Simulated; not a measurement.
A crystal relaxed with r2SCAN has space group P-4m2 (No. 115) and a = 4.567 Å, c = 12.906 Å.

| atom | site | x | y | z |
| --- | --- | --- | --- | --- |
| Xx | 1a | 0.0000 | 0.0000 | 0.0000 |
| Sb | 2g | 0.0000 | 0.5000 | 0.1129 |
| In | 2f | 0.5000 | 0.5000 | 0.2427 |
| Sb | 2g | 0.5000 | 0.0000 | 0.3713 |
| In | 1d | 0.0000 | 0.0000 | 0.5000 |

The r2SCAN gap is direct at Γ: 0.46 eV. The HSE06 gap is direct at Γ: 0.71 eV. The PBE gap is direct at Γ: 0.02 eV. (This is within a few times the smearing of 0.02 eV, so the filling near the edges can be smeared.) Meshes: r2SCAN 6×6×2, HSE06 4×4×2, PBE 6×6×2.

Question: Which element is Xx?
A. Tl
B. Ga
C. B
D. Al

Answer: D. Xx is Al: AlIn₃Sb₄, ordered on the zincblende lattice (P-4m2) with 8 atoms a cell. Around Al lie 4 Sb at 2.71 Å; around Sb lie 2 Al at 2.71 Å and 2 In at 2.83 Å; around In lie 4 Sb at 2.82–2.83 Å; around Sb lie 4 In at 2.82 Å; around In lie 4 Sb at 2.82 Å.

Note: simulated data, non-magnetic, for a generated structure that need not be the stable one.

Spin-orbit coupling is left out, which matters wherever the heavy atoms make up the band edges.

Gaps or overlaps of about a tenth of an eV are at the limit of these meshes: between the points read a gap can be smaller or closed.

The meshes of the hybrids are coarse, so their gaps aren't converged to the digits shown.

Wall times with 8 atoms in the input: r2SCAN single point, 7.5 s; PBE band structure, 9.8 s; PBE relaxation, 14 s; r2SCAN relaxation, 41 s; HSE06 single point, 1.8 min. They ran on 4 threads of Intel Xeon 6975P-C (Granite Rapids). This isn't a like-for-like benchmark. The hosts were shared, and the program was a development build.
